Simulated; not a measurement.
An ordered 4-atom cell of Li2BrF on the rocksalt lattice (P4/mmm), relaxed with r2SCAN in a PAW code. It is tetragonal, P4/mmm (No. 123); a = 3.552 Å, c = 4.823 Å in the conventional setting, 15.22 Å³ an atom. F has 6 Li at 2.41–2.51 Å; Li has 2 F at 2.41 Å and 4 Br at 2.51 Å; Br has 6 Li at 2.41–2.51 Å; Li has 2 Br at 2.41 Å and 4 F at 2.51 Å.

The axes x, y and z are those of this cell:
```yaml
crystal:
  lattice:
    - [3.55246, 0.00000, 0.00000]
    - [0.00000, 3.55246, 0.00000]
    - [0.00000, 0.00000, 4.82329]
  atoms:
    - { symbol: F, position: [0.00000, 0.00000, 0.00000] }
    - { symbol: Li, position: [0.00000, 0.00000, 0.50000] }
    - { symbol: Br, position: [0.50000, 0.50000, 0.50000] }
    - { symbol: Li, position: [0.50000, 0.50000, 0.00000] }
```

Unstrained: PBE gives a direct gap of 5.531 eV at R. The r2SCAN gap is direct at R: 6.214 eV. The HSE06 gap is direct at R: 6.794 eV. Meshes: PBE 8×8×6, r2SCAN 8×8×6, HSE06 6×6×4. Strains are changes of length per length. After each strain the atoms were relaxed again with r2SCAN within the symmetry that the strain leaves, so tilts or polar shifts that break it weren't tested; points keep the names that they have in the unstrained zone. Note: simulated data, non-magnetic, for a generated structure that need not be the stable one.

Problem. For epitaxial -0.76 % in the xy plane, how far does the free direction move, and what happens to the gap?

Solution. The normal strain at zero normal stress is +0.38 %, 0.50 of the in-plane strain with the sign turned. PBE: the gap goes from 5.531 to 5.486 eV (-0.045 eV). r2SCAN: the gap goes from 6.214 to 6.169 eV (-0.045 eV). HSE06: the gap goes from 6.794 to 6.748 eV (-0.046 eV).

Problem. Apply uniaxial -3.45 % along z, other directions held. How far does the gap move, against the unstrained cell?

Solution. PBE: the gap goes from 5.531 to 5.565 eV (+0.034 eV). r2SCAN: the gap goes from 6.214 to 6.247 eV (+0.033 eV). HSE06: the gap goes from 6.794 to 6.835 eV (+0.041 eV). The r2SCAN energy rises by 5.0 meV an atom.

Spin-orbit coupling is left out.

The meshes of the hybrids are coarse, so their gaps aren't converged to the digits shown.

Wall time of the runs with 4 atoms in the input: PBE band structure, 2.6 s on 2 threads; PBE single point (2 runs), 2.6 to 2.9 s each on 4 threads; r2SCAN single point (3 runs), 5.2 to 6.3 s each on 2 to 4 threads; r2SCAN relaxation, 9.9 s on 2 threads; PBE relaxation, 18 s on 2 threads; HSE06 single point (3 runs), 53 to 86 s each on 2 to 4 threads. The processor wasn't recorded. Launch command of the longest: `dft run input.yaml --threads 4 --pin off --max-ram 3686MiB --backend cpu --events-out ev --progress --plain --runs-dir out`. Each time covers all that its run computed. The program was a development build.
